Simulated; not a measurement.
Computed with DFT PBE, scalar-relativistic, plane waves, PAW. All cells share a 420 eV cutoff and Γ-centred k meshes spaced at most about 0.3 Å⁻¹ (about 0.25 or finer for metals, 2π included). No spin polarisation.

All energies are static (0 K, no zero-point motion).

Question: Order these relaxed structures of Te₃F by energy, lowest first, with the energy over the lowest of them.
1.

```xyz
4
Lattice="4.8534 0.0000 0.0000 0.0000 4.8534 0.0000 0.0000 0.0000 6.1962" Properties=species:S:1:pos:R:3 pbc="T T T"
Te    2.4267    0.0000    3.6720
Te    0.0000    2.4267    3.6720
Te    2.4267    2.4267    1.9096
F     2.4267    2.4267    5.9168
```

2.

```xyz
4
Lattice="4.5388 0.0000 0.0000 0.0000 4.5388 0.0000 0.0000 0.0000 4.5388" Properties=species:S:1:pos:R:3 pbc="T T T"
Te    0.0000    2.2694    2.2694
Te    2.2694    0.0000    2.2694
Te    2.2694    2.2694    0.0000
F     0.0000    0.0000    0.0000
```

3.

```xyz
8
Lattice="7.1436 0.0000 0.0000 -3.5718 6.1866 0.0000 0.0000 0.0000 4.4073" Properties=species:S:1:pos:R:3 pbc="T T T"
Te    3.5718    3.8730    1.1018
Te   -1.5682    5.0298    3.3055
Te    2.0036    1.1568    1.1018
Te    0.0000    2.3135    3.3055
Te    5.1401    1.1568    1.1018
Te    1.5682    5.0298    3.3055
F     0.0000    4.1244    1.1018
F     3.5718    2.0622    3.3055
```

Answer: 3 (0 meV/atom), 1 (74 meV/atom), 2 (100 meV/atom). Forms: cell 3 P6_3/mmc; cell 1 P4mm; cell 2 Pm-3m. Counting Te atoms around F (those within 1.25 times the shortest such distance or 1.15 times the sum of covalent radii, 1.27 where that leaves under three; the shortest distance is added where it exceeds 1.18 times the sum of covalent radii): cell 3 has F 6 from 2.9 Å; cell 1 has F 1; cell 2 has F 12 from 3.2 Å. Cell 1 holds Te–Te nets (shortest 3.00 Å) (bonds between like non-metal atoms; other contacts aren't counted). All come from invented guesses.

For metals, differences of a few meV/atom aren't resolved. Weakly bound directions are ill-defined at this level, which has no dispersion term (P4mm), and this can change margins and order among such cells. Spin–orbit coupling, which can matter for Te, is left out. In P4mm, Pm-3m an odd number of electrons in the primitive cell allows no gap without spin; a larger cell or a magnetic state could open one. Cells relaxed within their symmetry can be saddle points. Some structure types and database cells were kept out of the candidates from the start, so a known form may be missing.
